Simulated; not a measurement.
# NbGa$_{3}$: reading a single point

```xyz
4
Lattice="0.0000 3.8303 0.0000 3.8303 0.0000 0.0000 1.9151 1.9151 -4.5175" Properties=species:S:1:pos:R:3 pbc="T T T"
Ga    1.9151    1.9151    0.0000
Nb    0.0000    0.0000    0.0000
Ga    1.9151    3.8303   -2.2587
Ga    3.8303    1.9151   -2.2587
```

Single point with r2SCAN, no spin polarisation. Cutoff 500 eV, PAW datasets, 7×7×7 Γ-centred k mesh, tetrahedron filling.

What does the stress say?

The pressure is -6.4 GPa (compression positive), so with the atoms held at these fractions the cell would first shrink. The principal stresses -9.4, -4.9, -4.9 GPa differ, so its shape would change too.

Is it stable against the elements?

-0.33 eV an atom against the elements' usual phases (free molecules for gases, crystals otherwise, with no correction for O₂ or N₂), so it is bound against them; other compounds may still compete. Relaxing would lower it.

What do density and ELF say about some of the short contacts?

Ga–Nb at 2.71 Å: least valence density 0.31 e/Å³ and ELF 0.38 there. Ga–Ga at 2.71 Å: least valence density 0.26 e/Å³ and ELF 0.47 there. Both are smooth PAW fields, read partly inside the augmentation spheres.

What happens at the Fermi level?

It is a metal, with about 0.4 states/eV a cell as the mean within 0.25 eV of the Fermi level, mostly Nb d (79 %) and Ga p (16 %).

Which element gives electrons and which takes them?

Bader charges in e: Nb +0.71, Ga -0.28 to -0.21. In the mean Nb gives up most and Ga takes most.

Origin: a known structure type with other elements, at an estimated volume, so it need not be a known compound. Caveats: empty levels are not fully converged; forces and stress under tetrahedra may miss the slope of the energy.

Timing: the run behind this (4 atoms in its input) took 42 s on one thread (processor not recorded). The program was a development build.
